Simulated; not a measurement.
Two states of Cs2TlVF6

```
CELL_PARAMETERS angstrom
-0.00417 4.63051 4.61886
4.64260 -0.01102 4.62571
4.64377 4.63853 -0.01219
ATOMIC_POSITIONS crystal
F 0.98793 0.99789 0.00850
F 0.79152 0.21493 0.20010
F 0.21797 0.77759 0.21827
F 0.21876 0.78494 0.79688
F 0.77920 0.21805 0.79588
V 0.20981 0.21217 0.78494
F 0.79077 0.78644 0.21704
Cs 0.22393 0.27199 0.25156
Cs 0.76723 0.74428 0.73280
Tl 0.50778 0.50680 0.48910
```

Level: PBE; 420 eV; 4×4×4 (shifted by 0.5, 0.5, 0.5 steps) mesh; cold occupations (width 0.0194 eV); the program, fixed geometry. The cell carries a charge of +1 e on a uniform background.

State A: F1 down, V6 up (collinear spin). State B: no moments (no spin polarisation).

**Question.** Which state is lower, and how do they differ?

**Answer.** State A is lower by 156.1 meV an atom at zero smearing.

| state | free energy (meV/atom) | largest moment in a small sphere (μB) | net moment (μB/cell) | gap on mesh (eV) | pressure (GPa) | largest force (eV/Å) |
| --- | --- | --- | --- | --- | --- | --- |
| A | 0.0 | 2.16 | 1.00 | 0.15 | n/a | 4.83 |
| B | 156.1 | 0.00 | 0.00 | metal | n/a | 6.40 |

Origin: a cell with a point defect, so it need not be a known compound. Caveats: an odd or shifted mesh can miss the band edges, so this level's true gap may be smaller; no spin-orbit coupling, which can shift this gap by tenths of an eV; atoms or cell far from equilibrium; charged cell with a uniform background; odd electron count without spin polarisation, so a magnetic state may lie lower; correlation that this level lacks may open a gap in such a compound.

Of two timed runs behind this (inputs of 10 atoms), the shorter needed 27 s of wall time and the longer 70 s, on 2 threads of AMD EPYC 7R43 (Zen 3). Launch command: `dft run input.yaml --threads 2 --pin off --max-ram 5120MiB --backend cpu --events-out ev --progress --plain --runs-dir out`. The hosts were shared with other jobs. The program was a development build.
